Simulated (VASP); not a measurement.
Wanted: the native input for a VASP 6.6.1 run.

```
Task                   : single point
Functional             : PBE
Potentials or basis    : VASP PAW PBE potentials, release 64 (Zr_sv, H)
Cutoff                 : 520 eV
k mesh                 : 4 × 4 × 4
Occupations            : gaussian, width 0.1 eV
Spin                   : no spin polarisation
Dipole correction      : no
Further INCAR settings : ALGO = Normal; EDIFF = 1e-07; NBANDS = 18
```

The structure of ZrH6 lies in POSCAR:

```
ZrH6
1.0
    3.9274461300      0.0000000000      0.0000000000
    0.0000000000      3.9274461300      0.0000000000
    0.0000000000      0.0000000000      3.9274461300
Zr H
1 6
Direct
    0.5000000000      0.5000000000      0.5000000000
    0.0000000000      0.0000000000      0.2994000000
    0.0000000000      0.0000000000      0.7006000000
    0.2994000000      0.0000000000      0.0000000000
    0.7006000000      0.0000000000      0.0000000000
    0.0000000000      0.2994000000      0.0000000000
    0.0000000000      0.7006000000      0.0000000000
```

The cell was built by a generator and needn't be a form met in nature.

The cell isn't the ideal one: species swapped into the SmB6 type (Pm-3m, No. 221).

These files were run (other wordings do the same):

INCAR

```
SYSTEM = ZrH6
  PREC = Accurate
  ENCUT = 520
  EDIFF = 1E-7
  ISMEAR = 0
  SIGMA = 0.1
  LREAL = .False.
  LASPH = .True.
  NELM = 60
  ALGO = Normal
  ISIF = 2
  LWAVE = .False.
  LCHARG = .False.
  GGA = PE
  NBANDS = 18
```

KPOINTS

```
Automatic mesh
0
Gamma
  4 4 4
  0 0 0
```

Potentials or basis: VASP PAW PBE potentials, release 64 (Zr_sv, H).

The run is started by

```bash
$ cat potpaw_PBE.64/Zr_sv/POTCAR potpaw_PBE.64/H/POTCAR > POTCAR
$ mpirun -np 1 vasp_std > vasp.out
```

Results of the run:

The pressure is -23.7 GPa, the largest force is 0.216 eV/Å and the band gap on the k mesh is none (metal or under the smearing width).

Caveat: the k mesh is coarse (spacing up to 0.40 Å⁻¹), so the values aren't converged; so large a pressure means that the cell lies far from this level's equilibrium, or that cutoff or potentials fall short.

Wall time 16 s on 1 thread of Intel(R) Xeon(R) Platinum 8559C (Emerald Rapids), on a shared host, peak memory 0.16 GiB.
